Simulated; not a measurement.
All numbers below come from an electronic-structure code, DFT PBE, scalar-relativistic, plane waves, PAW. The final run on the 2-atom cell used 420 eV, a Γ-centred 20×20×20 mesh, 0.10 eV smearing and collinear spin.

Formation energies are uncorrected and count from the elements' standard states at the same level.

Question: Suggest a trial structure for a cubic metal that holds Co and 1 more element, with a formation energy near −0.59 eV/atom and about 12 Å³ per atom, in a cell of 2 atoms. Its symmetry should be Pm-3m (No. 221).

Answer: AlCo, space group Pm-3m (No. 221). Al is surrounded by 8 Co at 2.47 Å and 6 Al at 2.85 Å; Co has 8 Al at 2.47 Å and 6 Co at 2.85 Å.

```
Al Co
1.0
     2.85190    0.00000    0.00000
     0.00000    2.85190    0.00000
     0.00000    0.00000    2.85190
Al Co
1 1
Direct
  0.50000 0.50000 0.50000
  0.00000 0.00000 0.00000
```

* Volume per atom: 11.60 Å³
* Density: 6.15 g/cm³
* Formation energy: −0.59 eV/atom
* Gap on the 20×20×20 mesh of the 2-atom cell: 0 eV (a metal)
* Net moment per atom: 0.00 μB
* Moment by site: all under 0.1 μB

The cell was found from a structure generator's guess, not taken from experiment. The answer needn't be unique; the calculation gave this one.

A structure relaxed within its symmetry needn't be a true minimum. Site moments count only spheres around the atoms; the net moment includes the space between them.

Wall times with 2 atoms in the input, where recorded: PBE single point, 1.9 s; PBE cell relaxation (2 runs), 6.8 to 49 s each. They ran on one thread of Arm Neoverse V2. Launch command: `dft run input.yaml --threads 1 --pin off --max-ram 2560MiB --backend cpu --events-out ev --progress --plain --runs-dir out`. This isn't a like-for-like benchmark. The hosts were shared with other jobs. The program was a development build.
